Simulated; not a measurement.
A crystal relaxed with r2SCAN has space group Pmm2 (No. 25) and a = 3.466 Å, b = 6.937 Å, c = 4.902 Å.

| atom | site | x | y | z |
| --- | --- | --- | --- | --- |
| Xx | 2g | 0.0000 | 0.2423 | 0.0001 |
| B | 2h | 0.5000 | 0.2352 | 0.7598 |
| Xx | 1c | 0.5000 | 0.0000 | 0.5039 |
| B | 1a | 0.0000 | 0.0000 | 0.2597 |
| Sb | 1d | 0.5000 | 0.5000 | 0.4976 |
| B | 1b | 0.0000 | 0.5000 | 0.2189 |

With r2SCAN the valence top lies at Γ and the conduction bottom at Γ–Z (0.40 of the way from Γ), 1.02 eV higher; the smallest vertical gap, at Γ, is 1.16 eV. With HSE06 the valence top lies at Γ and the conduction bottom at Γ–Z (0.40 of the way from Γ), 1.49 eV higher; the smallest vertical gap, at Γ, is 1.63 eV. PBE gives an indirect gap of 0.87 eV, from Γ to Γ–Z (0.40 of the way from Γ); the least direct gap is 1.03 eV at Γ. Meshes: r2SCAN 8×4×6, HSE06 4×2×4, PBE 8×4×6.

Task: Which element is Xx?
A. N
B. As
C. P
D. Bi

Result: B. Xx is As: an ordered 8-atom cell of B₄SbAs₃ on the zincblende lattice (Pmm2). As is surrounded by 4 B at 2.08–2.11 Å; B is surrounded by 3 As at 2.06–2.10 Å and 1 Sb at 2.24 Å; As is surrounded by 4 B at 2.06–2.11 Å; B is surrounded by 4 As at 2.11 Å; Sb is surrounded by 4 B at 2.21–2.24 Å; B is surrounded by 2 As at 2.08 Å and 2 Sb at 2.21 Å.

All values are calculated for a non-magnetic cell, which may be hypothetical.

No spin-orbit coupling is included; it can move band edges with weight on the heavy atoms by tenths of an eV.

Where an edge lies off the special points, it is a point of the mesh or the k point where a search put PBE's edge or least direct gap, reused for the other functionals, whose own edges may lie a little apart; PBE's own value is read along its path and can be a few hundredths of an eV high.

The meshes of the hybrids are coarse, so their gaps aren't converged to the digits shown.

Run times: 6 timed runs behind this (inputs of 8 atoms) took 29 s to 5.4 min of wall time each (median 2.1 min), on 4 threads of Intel Xeon at 2.5 GHz (Skylake/Cascade Lake). Among them: PBE band structure, 29 s; r2SCAN single point, 36 s; r2SCAN relaxation, 1.9 min; PBE relaxation, 2.2 min; HSE06 single point, 4.5 min. Launch command: `dft run input.yaml --threads 4 --pin off --max-ram 6451MiB --backend cpu --events-out ev --progress --plain --runs-dir out`. This isn't a like-for-like benchmark. The hosts were shared with other jobs. The program was a development build.
